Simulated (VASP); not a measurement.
A run of VASP 6.6.1:

File INCAR:

```
SYSTEM = Ge8H3
PREC     = Accurate       ! precision mode
ENCUT    = 400            ! plane-wave cutoff, eV
EDIFF    = 1E-6           ! SCF threshold, eV
ISMEAR   = 0              ! smearing method
SIGMA    = 0.05           ! smearing width, eV
LREAL    = Auto         
LASPH    = .TRUE.         ! aspherical terms in the spheres
NELM     = 80             ! most SCF steps
ALGO     = Fast           ! electronic algorithm
ISIF     = 2              ! what is computed and relaxed
LWAVE    = .FALSE.        ! write WAVECAR
LCHARG   = .FALSE.        ! write CHGCAR
GGA      = RP             ! functional
IVDW     = 12             ! dispersion correction
NBANDS   = 384            ! bands
ISYM     = 0            
LUSENCCL = .FALSE.
```

Contents of KPOINTS:

```
Automatic mesh
0
G
  1 1 1
  0 0 0
```

POSCAR

```
Ge8H3                                   
1.0
    8.0016203359      8.0016203359      0.0000000000
   -8.0016203359      8.0016203359      0.0000000000
    0.0000000000      0.0000000000     23.7419000000
  Ge              H             
    48    18
Selective dynamics
Direct
     0.6875835215621836    0.3124163791264033    0.4196392070356922   T   T   T
     0.8108231898332170    0.6820820947238528    0.4200289352946947   T   T   T
     0.0499429827063537    0.9500566063550812    0.4370566090816452   T   T   T
     0.3179178027234850    0.1891767371443711    0.4200288945797808   T   T   T
     0.9665269427654434    0.5352153674863408    0.4556358505441504   T   T   T
     0.2070677990828786    0.7929321243643999    0.4353600073346579   T   T   T
     0.4647847791168023    0.0334733655917220    0.4556358430698034   T   T   T
     0.5360162253613479    0.4639836155896952    0.4558474533715333   T   T   T
     0.8773030570659123    0.3898480387303783    0.3860506534666626   T   T   T
     0.8809203020595119    0.8717586009019073    0.3834689100856240   T   T   T
     0.1282411410534590    0.1190794994176614    0.3834691328659685   T   T   T
     0.3880865164754858    0.3806593035162067    0.3866043925978924   T   T   T
     0.1105172245676677    0.6274754414612359    0.3864353298807104   T   T   T
     0.3725244691390656    0.8894828804269638    0.3864354080028998   T   T   T
     0.6101518280984579    0.1226970628068965    0.3860502114299836   T   T   T
     0.6193406550218823    0.6119133454869458    0.3866044984381328   T   T   T
     0.9980745855395795    0.2520102192232263    0.3288076618751011   T   T   T
     0.0015441623279287    0.7481737238573571    0.3178894511389741   T   T   T
     0.2518261564694769    0.9984560029031435    0.3178895039327233   T   T   T
     0.4984748024646360    0.2499829484560958    0.3184064698604420   T   T   T
     0.2476873046351434    0.5024157830989348    0.3307968458057735   T   T   T
     0.4975843923296950    0.7523128484814656    0.3307969216552258   T   T   T
     0.7479899767037420    0.0019255746071203    0.3288074743163923   T   T   T
     0.7500173595011974    0.5015250595930488    0.3184067094794409   T   T   T
     0.8731402926532282    0.1268600249182108    0.2673235232383847   T   T   T
     0.8758896814764809    0.6247947879326656    0.2596394762351530   T   T   T
     0.1240953690539214    0.8759046673437181    0.2599198379264900   T   T   T
     0.3752051054743236    0.1241103239230090    0.2596394047285674   T   T   T
     0.1272059668955539    0.3745703159846560    0.2679583182188215   T   T   T
     0.3725332694859326    0.6274669688491771    0.2684498489800778   T   T   T
     0.6254297577879478    0.8727940813748757    0.2679582780947173   T   T   T
     0.6227134143417787    0.3772868028456476    0.2602763231069281   T   T   T
     0.7503178925777148    0.2496821222041279    0.2036905482356123   T   T   T
     0.7482976504337434    0.7515489098176048    0.2034483904086451   T   T   T
     0.9966125627714745    0.0033874396071112    0.2039160961717605   T   T   T
     0.2484510017297601    0.2517023794039113    0.2034483639327352   T   T   T
     0.0031952266704378    0.4968075157181162    0.2039725515576785   T   T   T
     0.2510999695914973    0.7489001070555052    0.2034387947878791   T   T   T
     0.5031924531137729    0.9968047393984113    0.2039725230817569   T   T   T
     0.4954119236772491    0.5045881042460232    0.2041311433524022   T   T   T
     0.8750000000000000    0.3750000000000000    0.1448662490999979   F   F   F
     0.8750000000000000    0.8750000000000000    0.1448662490999979   F   F   F
     0.1250000000000000    0.1250000000000000    0.1448662490999979   F   F   F
     0.3750000000000000    0.3750000000000000    0.1448662490999979   F   F   F
     0.1250000000000000    0.6250000000000000    0.1448662490999979   F   F   F
     0.3750000000000000    0.8750000000000000    0.1448662490999979   F   F   F
     0.6250000000000000    0.1250000000000000    0.1448662490999979   F   F   F
     0.6250000000000000    0.6250000000000000    0.1448662490999979   F   F   F
     0.9510221023000014    0.2989778976999986    0.1052990704000010   F   F   F
     0.7989778976999986    0.4510221023000014    0.1052990704000010   F   F   F
     0.9510221023000014    0.7989778976999986    0.1052990704000010   F   F   F
     0.7989778976999986    0.9510221023000014    0.1052990704000010   F   F   F
     0.2010221023000014    0.0489778976999986    0.1052990704000010   F   F   F
     0.0489778976999986    0.2010221023000014    0.1052990704000010   F   F   F
     0.4510221023000014    0.2989778976999986    0.1052990704000010   F   F   F
     0.2989778976999986    0.4510221023000014    0.1052990704000010   F   F   F
     0.2010221023000014    0.5489778976999986    0.1052990704000010   F   F   F
     0.0489778976999986    0.7010221023000014    0.1052990704000010   F   F   F
     0.4510221023000014    0.7989778976999986    0.1052990704000010   F   F   F
     0.2989778976999986    0.9510221023000014    0.1052990704000010   F   F   F
     0.7010221023000014    0.0489778976999986    0.1052990704000010   F   F   F
     0.5489778976999986    0.2010221023000014    0.1052990704000010   F   F   F
     0.7010221023000014    0.5489778976999986    0.1052990704000010   F   F   F
     0.5489778976999986    0.7010221023000014    0.1052990704000010   F   F   F
     0.2348406368963599    0.7651592717282402    0.4980766919192956   T   T   T
     0.0127687732302963    0.9872309739267852    0.4975774223646839   T   T   T
```

Potentials or basis: VASP PAW PBE potentials, release 64 (Ge_d, H).

The run is started by

```bash
$ cat potpaw_PBE.64/Ge_d/POTCAR potpaw_PBE.64/H/POTCAR > POTCAR
$ mpirun -np 1 vasp_gam > vasp.out
```

Hardware: 1 × NVIDIA H100 80GB with 1 thread of AMD EPYC 7R13 Processor (Zen 3), on a shared host.

Task: How long does it take, and how much memory?

Result: It took 4.9 min on 1 × NVIDIA H100 80GB with 1 thread of AMD EPYC 7R13 Processor (Zen 3), with other jobs on the host, peak memory 2.1 GiB. Counts: scf iterations 25, k points 1.
